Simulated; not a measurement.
## GaCo3N: which magnetic state is lowest?

Method: DFT PBE, scalar-relativistic, plane waves, PAW.

```yaml
crystal:
  lattice:
    - [3.74915, 0.00000, 0.00000]
    - [0.00000, 3.74915, 0.00000]
    - [0.00000, 0.00000, 3.74915]
  atoms:
    - { symbol: Ga, position: [0.00000, 0.00000, 0.00000] }
    - { symbol: N, position: [0.50000, 0.50000, 0.50000] }
    - { symbol: Co, position: [0.50000, 0.50000, 0.00000] }
    - { symbol: Co, position: [0.50000, 0.00000, 0.50000] }
    - { symbol: Co, position: [0.00000, 0.50000, 0.50000] }
```

| Item | Value |
| --- | --- |
| plane-wave cutoff | 420 eV |
| Γ-centred k-mesh | 10×10×10 |
| occupation rule | Gaussian smearing, 0.1 eV |
| list of starting moments (μB, in atom order) | 0 0 2 2 2 |
| check for lower electronic states after the SCF | off |

Each order was relaxed in cell and atoms. A propagation vector, in units of the reciprocal vectors, doubles the cell, which takes an equally dense mesh. Site moments are spin moments in atom-centred spheres that scale with the neighbour distance. The states are those that the runs reached from these starts; a lower one can exist.

Problem. Order the starts by the energy of the state that they reach, lowest first.
A. no spin
B. ferromagnetic
C. antiferromagnetic, doubled cell, propagation vector (1/2, 1/2, 1/2)

Solution. B (0.00 meV/atom), C (22.8 meV/atom), A (31.5 meV/atom).

| start | ends | energy above lowest (meV/atom) | site moments (μB) | gap on mesh (eV) | volume (Å³/atom) |
| --- | --- | --- | --- | --- | --- |
| no spin | non-magnetic | 31.5 | none over 0.05 | metal | 10.40 |
| ferromagnetic | ferromagnetic | 0.00 | N +0.11, Co +0.87 (×3) | metal | 10.54 |
| antiferromagnetic, doubled cell, propagation vector (1/2, 1/2, 1/2) | antiferromagnetic | 22.8 | Co +0.52 (×3), Co -0.52 (×3) | metal | 10.46 |

Cost: 3 runs of about 10 core-minutes in all, on Intel Xeon Processor @ 2.50GHz (Skylake/Cascade Lake) (shared hosts).